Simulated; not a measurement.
## Structure optimisation: tin, simple cubic

Theory: DFT, BLYP, plane waves (420 eV) with PAW, scalar-relativistic. (PAW data from PBE, frozen cores regenerated.)

k-point mesh 10×10×10, Fermi-Dirac smearing 0.1 eV, no spin polarisation. Cell and atoms relax.

Starting structure:

```yaml
crystal:
  lattice:
    - [3.11678992, 0.0, 0.0]
    - [0.0, 3.11678992, 0.0]
    - [0.0, 0.0, 3.11678992]
  atoms:
    - { symbol: Sn, position: [0.0, 0.0, 0.0] }
hamiltonian:
  xc: blyp
  pseudopotentials:
    kind: paw
    paw:
      Sn: "pseudopotentials/Sn.paw"
basis:
  ecutwfc: 420
  fft_grid_basis: typed
kpoints:
  mp_grid: { grid: [10, 10, 10], shift: [0, 0, 0] }
magnetization:
  spin_polarized: false
scf:
  occupations: { method: fermi_dirac, width: 0.1 }
relax:
  max_steps: 60
  f_tol: 0.01
  cell: {}
output:
  write_density: true
  write_potential: true
  elf: true
  volumetric_format: npy
```

Task: What cell does the relaxation end in?

Result: Pm-3m with a = 3.174 Å; 31.97 Å³ per atom against 30.28 at the start (5.6 %).

Task: How much energy does the relaxation gain?

Result: 10.8 meV per atom.

The BLYP relaxation behind this took 2.8 s on 2 threads (processor not recorded). The program was a development build.
